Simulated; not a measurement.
**Relaxation: Cs$_{2}$NaVF$_{6}$**

Run with:

```bash
dft run input.yaml --threads 2 --pin off --max-ram 3584MiB --backend cpu --events-out ev --progress --plain --runs-dir out
```

input.yaml:

```yaml
crystal:
  lattice:
    - [0.0, 4.468025, 4.468025]
    - [4.468025, 0.0, 4.468025]
    - [4.468025, 4.468025, 0.0]
  atoms:
    - { symbol: F, position: [0.785, 0.215, 0.215] }
    - { symbol: F, position: [0.215, 0.785, 0.215] }
    - { symbol: F, position: [0.215, 0.785, 0.785] }
    - { symbol: F, position: [0.785, 0.215, 0.785] }
    - { symbol: F, position: [0.215, 0.215, 0.785] }
    - { symbol: F, position: [0.785, 0.785, 0.215] }
    - { symbol: Na, position: [0.5, 0.5, 0.5] }
    - { symbol: V, position: [0.0, 0.0, 0.0] }
    - { symbol: Cs, position: [0.25, 0.25, 0.25] }
    - { symbol: Cs, position: [0.75, 0.75, 0.75] }
  symmetry: { tolerance: 0.0003 }
kpoints:
  mp_grid: { grid: [7, 7, 7], shift: [0, 0, 0] }
magnetization:
  spin_polarized: false
scf:
  occupations: { method: methfessel_paxton, width: 0.1964 }
  lower_state_search: "off"
hamiltonian:
  pseudopotentials: { kind: paw }
  xc: pbe
basis:
  ecutwfc: 420
  fft_grid_basis: typed
relax:
  max_steps: 80
  cell: { p_target: 0.0 }
  f_tol: 0.03
output:
  forces: true
  stress: true
  eigenvalues: true
  bader: true
  populations: true
  elf: true
  write_potential: true
  volumetric_format: npy
  dos:
    e_range: [-12, 8]
    de: 0.05
    projected: { site_lists: { Cs: [Cs], F: [F], Na: [Na], V: [V] } }
  write_density: true
checkpoint:
  read: saved_state
```

Origin of the cell: a known structure type with other elements, at an estimated volume, so it need not be a known compound.

The saved state is a converged single point of the same cell.

Steps («new basis» is an SCF on plane waves selected anew at the same cell):

```tsv
step	ΔF (meV/atom)	max force component (eV/Å)	P (GPa)	volume (Å³)	SCF iterations	step was
1	0.0	0.979	1.99	178.39	8	accepted
2	-15.2	0.388	1.28	173.91	8	accepted
3	-17.7	0.037	0.08	174.93	7	accepted
4	-17.8	0.002	0.01	174.80	7	accepted
5	-17.0	0.002	-0.09	174.80	8	new basis
6	-17.1	0.000	0.00	174.33	7	accepted
7	-16.9	0.000	0.00	174.33	8	new basis
```

The starting structure.

Space group Fm-3m (No. 225); the run's cell has a = 6.319 Å, b = 6.319 Å, c = 6.319 Å, α = 60.00°, β = 60.00°, γ = 60.00°. Shortest distances: F–V 1.92 Å, F–Na 2.55 Å, F–F 2.72 Å, Cs–F 3.17 Å.

After:

Space group Fm-3m (No. 225); the run's cell has a = 6.270 Å, b = 6.270 Å, c = 6.270 Å, α = 60.00°, β = 60.00°, γ = 60.00°. Shortest distances: F–V 1.97 Å, F–Na 2.46 Å, F–F 2.79 Å, Cs–F 3.14 Å.

```yaml
crystal:
  lattice:
    - [0.00000, 4.43388, 4.43388]
    - [4.43388, 0.00000, 4.43388]
    - [4.43388, 4.43388, 0.00000]
  atoms:
    - { symbol: F, position: [0.77735, 0.22265, 0.22265] }
    - { symbol: F, position: [0.22265, 0.77735, 0.22265] }
    - { symbol: F, position: [0.22265, 0.77735, 0.77735] }
    - { symbol: F, position: [0.77735, 0.22265, 0.77735] }
    - { symbol: F, position: [0.22265, 0.22265, 0.77735] }
    - { symbol: F, position: [0.77735, 0.77735, 0.22265] }
    - { symbol: Na, position: [0.50000, 0.50000, 0.50000] }
    - { symbol: V, position: [0.00000, 0.00000, 0.00000] }
    - { symbol: Cs, position: [0.25000, 0.25000, 0.25000] }
    - { symbol: Cs, position: [0.75000, 0.75000, 0.75000] }
```

```yaml
Free_energy_lowered_by: 16.9 meV/atom
Volume_change: -2.28 %
Final_pressure: 0.00 GPa
Relaxation_steps_listed: 7
```

Caveats: no spin polarisation, so a magnetic state may lie lower; the relaxation held the start's symmetry, so the end may be a saddle point; wide smearing.

The run took 68 s of wall time on 2 CPU thread(s) of a shared host, from a saved density.
